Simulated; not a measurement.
# BaAl4: the cost of one run

Program: the Python package of the program. Level of theory: DFT LDA, plane waves, PAW. These are calculated values, not measurements.

**1. The structure**

Symmetry: I4/mmm, No. 139, tetragonal system. Conventional cell: a = 4.563 Å, b = 4.563 Å, c = 11.355 Å, α = 90.00°, β = 90.00°, γ = 90.00°. Ba (site symmetry 4/mmm) is surrounded by 16 Al at 3.50 to 3.64 Å. Al (site symmetry -4m2) is surrounded by 4 Al at 2.72 Å. Al (site symmetry 4mm) has 5 Al at 2.72 Å as nearest neighbours.

The script holds or builds the structure itself.

**2. Script**

baal4_bands.py reads:

```python
"""Bands of BaAl4 along a path through the zone."""

import dft as az
from ase import Atoms
from ase.data import atomic_numbers
import matplotlib.pyplot as plt
import numpy as np
import spglib


def main() -> None:
    atoms = Atoms(
        ["Ba", "Al", "Al", "Al", "Al"],
        scaled_positions=[
            (0.0, 0.0, 0.0),
            (0.25, 0.75, 0.5),
            (0.75, 0.25, 0.5),
            (0.38006012, 0.38006012, 0.0),
            (0.61993988, 0.61993988, 0.0),
        ],
        cell=[
            (-2.28164415, 2.28164415, 5.6775413),
            (2.28164415, -2.28164415, 5.6775413),
            (2.28164415, 2.28164415, -5.6775413),
        ],
        pbc=True,
    )
    xtal = az.Crystal.from_ase(atoms)

    # vertices of the path, as fractions of the reciprocal vectors
    path = [
        ("G", (0.0, 0.0, 0.0)),
        ("X", (0.0, 0.0, 0.5)),
        ("P", (0.25, 0.25, 0.25)),
        ("N", (0.0, 0.5, 0.0)),
        ("G", (0.0, 0.0, 0.0)),
        ("M", (0.5, 0.5, -0.5)),
        ("S", (0.29038, 0.70962, -0.29038)),
    ]
    calculation = xtal.calculation()
    calculation = calculation.basis(470)
    calculation = calculation.occupations("cold", width=100 * az.meV).functional(az.Functional.LDA)
    calculation = calculation.kpoints(8, 8, 8).pseudopotentials("paw")
    calculation = calculation.band_structure([point for _, point in path], intervals=6).scf(extra_bands=6)
    out = calculation.run()
    rep = out.report

    print(f"free energy      {rep['free_energy_ev']:.5f} eV")
    print(f"per atom         {rep['free_energy_ev'] / len(out.lattice.sites):.5f} eV")
    print(f"SCF iterations   {rep['n_iterations']}  (converged: {rep['converged']})")

    spg_cell = (out.lattice.cell_ang, [s.position_frac for s in out.lattice.sites], [atomic_numbers[s.symbol] for s in out.lattice.sites])
    # the group found depends on the tolerance
    found = spglib.get_symmetry_dataset(spg_cell, symprec=1e-3)
    print(found.international, found.number, "point group", found.pointgroup)
    for site, letter, group in zip(out.lattice.sites, found.wyckoffs, found.site_symmetry_symbols):
        print(f"  {site.symbol:2s} Wyckoff {letter}  site symmetry {group}")

    bands = out.band_structure()
    fermi = bands.fermi_energy_ev
    print(f"zero of the bands: {fermi:.3f} eV, the Fermi level found on the SCF mesh")
    reciprocal = 2 * np.pi * np.linalg.inv(out.lattice.cell_ang).T
    steps = np.linalg.norm(np.diff(bands.kpoints_frac @ reciprocal, axis=0), axis=1)
    distance = np.concatenate([[0], np.cumsum(steps)])
    fig, ax = plt.subplots(figsize=(5, 4))
    for channel, colour in zip(bands.channels, ("C0", "C3")):
        ax.plot(distance, channel.eigenvalues_ev - fermi, colour, lw=1)
    ax.set_xticks(distance[::6], [label for label, _ in path])
    ax.set(ylim=(-4, 4), ylabel="E - E_F (eV)", xlim=(0, distance[-1]))
    ax.grid(axis="x")
    fig.savefig("bands.png", dpi=100)
    first = bands.channels[0].eigenvalues_ev - fermi
    near = np.argsort(np.abs(first.mean(axis=0)))[:4]
    for band in sorted(near):
        print(f"band {band + 1}: {first[:, band].min():.3f} to {first[:, band].max():.3f} eV")


if __name__ == "__main__":
    main()
```

**3. The run**

Launch:

```bash
python baal4_bands.py
```

**Question.** How long does this script take on 1 thread of Arm Neoverse V1, shared host, and how much memory does it need?

About 11 s, with a peak of 0.51 GiB.
